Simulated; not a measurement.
Relaxed sheet of YbI2:

```yaml
crystal:
  lattice:
    - [4.39352, 0.00000, 0.00000]
    - [-2.19676, 3.80490, 0.00000]
    - [0.00000, 0.00000, 32.00000]
  periodic: [true, true, false]
  atoms:
    - { symbol: Yb, position: [0.00000, 0.00000, 0.50000] }
    - { symbol: I, position: [0.33333, 0.66667, 0.55666] }
    - { symbol: I, position: [0.66667, 0.33333, 0.44334] }
```

The calculation used DFT PBE+D3(BJ), scalar-relativistic, plane waves, PAW. Settings: cutoff 420 eV, Γ-centred mesh 9×9×1 on the computed 3-atom cell, Gaussian smearing of 0.02 eV; no spin polarisation. No periodic images along c.

Atoms relax at each strain; gaps are the least on the k mesh and, where one was run, the band path; stress is positive in compression. Unstrained, the thickness is 3.626 Å; its gap was read on the k mesh alone and doesn't compare with the rows, so it is left out.

Under biaxial strain:

| strain (%) | ΔE (meV/cell) | σxx (N/m) | σyy (N/m) | gap | thickness (Å) |
| --- | --- | --- | --- | --- | --- |
| -4 | 44.9 | 1.20 | 1.20 | 0.66 eV | 3.777 |
| -2 | ? | ? | ? | ? | ? |
| +2 | 10.3 | -0.46 | -0.46 | 0.95 eV | 3.547 |
| +4 | 38.5 | -0.84 | -0.84 | 1.03 eV | 3.468 |
| +7 | 109.2 | -1.29 | -1.29 | 1.12 eV | 3.344 |

**Question.** Fill in the missing row.

**Answer.** ΔE (meV/cell): 10.4, σxx (N/m): 0.53, σyy (N/m): 0.53, gap: 0.76 eV, thickness (Å): 3.703.

Spin-orbit coupling is left out, which matters for the bands of heavy elements. Without a Hubbard U the f levels lie too near the Fermi level, so gaps, band edges and the localisation of f electrons are unreliable. The sheet is a generated trial structure of the 1T type, which may not exist. Gaps are read on the k points sampled, so a band crossing between them can be missed.

The stresses at ±2 % give slopes of 25 (xx) and 25 N/m (yy), which are C11 + C12 and C22 + C12 of the sheet. The energy agrees: (ΔE₊ + ΔE₋)/(ε²·A) with A = 16.72 Å² is 50 N/m, against their sum of 50 N/m.

Wall time of the runs with 3 atoms in the input, where recorded: PBE+D3(BJ) cell relaxation, 26 s; PBE+D3(BJ) relaxation (5 runs), 22 to 30 s each. They ran on 4 threads of Arm Neoverse V1. Launch command: `dft run input.yaml --threads 4 --pin off --max-ram 10240MiB --backend cpu --events-out ev --progress --plain --runs-dir out`. Each time covers all that its run computed. The hosts were shared, so the times are rough. The program was a development build.
